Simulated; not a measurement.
## Computed properties of YbO

```
Yb O
1.0
     3.75052    0.00000    0.00000
    -1.87526    3.24804    0.00000
     0.00000    0.00000    5.83962
Yb O
2 2
Cartesian
  0.0000 2.1654 -0.0333
  1.8753 1.0827 2.8865
  0.0000 2.1654 2.2290
  1.8753 1.0827 5.1488
```

Atoms are numbered in the order listed.

The cell was built from the wurtzite type and relaxed in the same program, and has space group P6_3mc; it needn't be a known or the stable phase.

Semilocal functionals without a Hubbard term describe localised f shells poorly; where the shell is localised, the real material differs.

No spin–orbit coupling, which matters for the heavy atoms here.

Methods: DFT, PBE, all-electron LAPW, scalar-relativistic; DFT, PBE, PAW with the program's default frozen-core files, scalar-relativistic; DFT, PBE, all-electron PAW with datasets made for the crystal, scalar-relativistic.

For LAPW: a Γ-centred 11×11×6 k mesh, Fermi–Dirac smearing of 0.03 eV, basis error target 1 meV/atom, no spin polarisation. PAW takes a cutoff of 420 eV at this cell. The crystal-made all-electron datasets (AE datasets) take a cutoff of 360 eV at this cell. The runs share mesh, smearing and spin set-up. Values come from LAPW unless marked.

Spin–orbit coupling is left out, which moves gradients at and beside heavy atoms by some per cent and at worst by a factor of two.

```yaml
Pressure_at_this_cell: 0.06 GPa
Volume_per_atom: 17.78 Å³
```

Q: Predict this quantity. Löwdin charges (with 0.08 e of the cell spilling out of the atomic basis, so their sizes and signs hang on that basis).

A: Yb1 0.57, O3 -0.53 e.

Q: Smallest direct gap on the path: what does the calculation give?

A: 0.22 eV.

Q: Give the computed value. Stress xx, yy, zz (compression positive).

A: 0.08, 0.08, 0.02 GPa.

Q: Field gradients Vzz (crystal-made datasets): what does the calculation give?

A: Yb1 3.95 (η = 0.00), O3 0.45 (η = 0.00) in 10²¹ V/m².

Q: Predict this quantity. Band gap.

A: 0.17 eV, indirect from K (0.333, 0.333, 0) to Γ (the direct gap is only 0.05 eV larger) (so small a gap may close at points that the mesh and path miss).

Q: Predict this quantity. Bader charges (from the PAW run).

A: Yb1 +1.49, O3 -1.49 e.

Cost: 3 timed runs behind this (inputs of 4 atoms) took 68 s to 6.4 min of wall time each, on one thread of Arm Neoverse V2. Launch command: `dft run input.yaml --threads 1 --pin off --max-ram 3072MiB --backend cpu --events-out ev --progress --plain --runs-dir out`. The hosts were shared with other jobs. The program was a development build.
